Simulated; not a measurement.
A trial cell of SbSe₅, before relaxation:

```yaml
crystal:
  lattice:
    - [3.16491, 1.82726, 5.41532]
    - [-3.16491, 1.82726, 5.41532]
    - [0.00000, -3.65452, 5.41532]
  atoms:
    - { symbol: Sb, position: [0.50000, 0.50000, 0.50000] }
    - { symbol: Se, position: [0.50000, 0.50000, 0.00000] }
    - { symbol: Se, position: [0.00000, 0.50000, 0.50000] }
    - { symbol: Se, position: [0.50000, 0.00000, 0.50000] }
    - { symbol: Se, position: [0.19983, 0.19983, 0.19983] }
    - { symbol: Se, position: [0.80017, 0.80017, 0.80017] }
```

The calculation used DFT PBE, scalar-relativistic, plane waves, PAW. Cutoff 420 eV, Gaussian smearing, Γ-centred meshes. Cell and atoms relax first on a coarse mesh, the cell is then made exact in the group found at 0.06 to 0.08 Å, and last on a converged mesh; the steps can't lower the symmetry of their start. No spin polarisation.

A guess keeps its type if space group and coordination stay and the shape of the cell changes little (axis ratios within about 15 %, angles within 6°); the volume may change.

Task: Will the relaxed cell still be of the starting type?

Result: It doesn't keep its type. The symmetry stays R-3m (No. 166). The volume per atom shrinks by 6.2 %, from 31.3 to 29.4 Å³. The shortest distance goes from 2.84 Å (Se–Se) to 2.63 Å (Se–Se). The ratio c/a of the conventional cell changes by a factor of 0.57. Counting neighbours within 15 % of an atom's shortest distance, the start has Sb 12, Se 3/6 and the end Sb 6, Se 3/4. In detail, at the end around Sb lie 6 Se at 2.82 Å and 2 Se at 3.31 Å; Se on a site of symmetry 2/m has 2 Se at 2.63 Å and 2 Sb at 2.82 Å; Se on a site of symmetry 3m has 3 Se at 2.63 Å and 1 Sb at 3.31 Å.

```yaml
crystal:
  lattice:
    - [3.74537, 2.16239, 3.62857]
    - [-3.74537, 2.16239, 3.62857]
    - [0.00000, -4.32478, 3.62857]
  atoms:
    - { symbol: Sb, position: [0.50000, 0.50000, 0.50000] }
    - { symbol: Se, position: [0.50000, 0.50000, 0.00000] }
    - { symbol: Se, position: [0.00000, 0.50000, 0.50000] }
    - { symbol: Se, position: [0.50000, 0.00000, 0.50000] }
    - { symbol: Se, position: [0.19603, 0.19603, 0.19603] }
    - { symbol: Se, position: [0.80397, 0.80397, 0.80397] }
```

Formation energies are uncorrected and refer to the elements' standard structures at the same level.

Task: At what energy does it end?

Result: +0.11 eV/atom. It can't be a ground state, since the elements alone are lower.

The last run used a 6×6×6 mesh for its 6-atom cell and Gaussian smearing of 0.10 eV. Spin–orbit coupling, which can matter for Sb, is left out. An odd number of electrons in the primitive cell allows no gap without spin; a larger cell or a magnetic state could open one. The reference form of Se is held partly by dispersion forces, which this level lacks. Symmetry constrained the relaxation, so the result can be a saddle point. Another cell of the same search, in P-3m1, lies 94 meV/atom lower, so this cell isn't the stable form at this level.

In counts of neighbours, a slash parts the counts of unlike sites.

Cost: 3 of the runs behind this (PBE cell relaxation; inputs of 6 atoms) needed 40 to 62 s of wall time each, on one thread of AMD EPYC 7R43 (Zen 3). Launch command: `dft run input.yaml --threads 1 --pin off --max-ram 2560MiB --backend cpu --events-out ev --progress --plain --runs-dir out`. The hosts were shared, so the times are rough. The program was a development build.
